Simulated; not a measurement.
Lu, diamond: geometry optimisation

Level of theory: DFT, BLYP, plane waves (420 eV) with PAW, scalar-relativistic. The PAW files were generated under PBE, with cores re-solved for the functional.

k-point mesh 8×8×8, Fermi-Dirac smearing 0.1 eV, no spin polarisation. Cell and atoms relax.

Starting structure:

```yaml
crystal:
  lattice:
    - [0.00000, 3.41482, 3.41482]
    - [3.41482, 0.00000, 3.41482]
    - [3.41482, 3.41482, 0.00000]
  atoms:
    - { symbol: Lu, position: [0.12500, 0.12500, 0.12500] }
    - { symbol: Lu, position: [0.87500, 0.87500, 0.87500] }
```

**Question.** The pressure at the start is 4.3 GPa. By how much does the volume change?

**Answer.** From 39.82 to 55.22 Å³ per atom, 38.7 %. The final cell has a = 7.616 Å.

**Question.** How much energy does the relaxation gain?

**Answer.** 191.2 meV per atom.

Path of the relaxation (the plane waves are chosen anew near the end, which can shift the energy a little):

```csv
step,E − E(final) (meV/atom),V (Å³/atom),P (GPa),max force (eV/Å)
0,191.25,39.820,4.30,0.000
1,65.90,45.932,2.36,0.000
2,8.04,52.630,0.53,0.000
3,4.61,54.934,0.00,0.000
4,0.06,54.934,0.06,0.000
5,0.04,55.225,0.01,0.000
6,0.00,55.225,0.01,0.000
```

Cost: the BLYP relaxation behind this (2 atoms in its input) needed 13 s (wall time) on 2 threads of Intel Xeon 6975P-C (Granite Rapids). The host was shared, so the time is rough. The program was a development build.
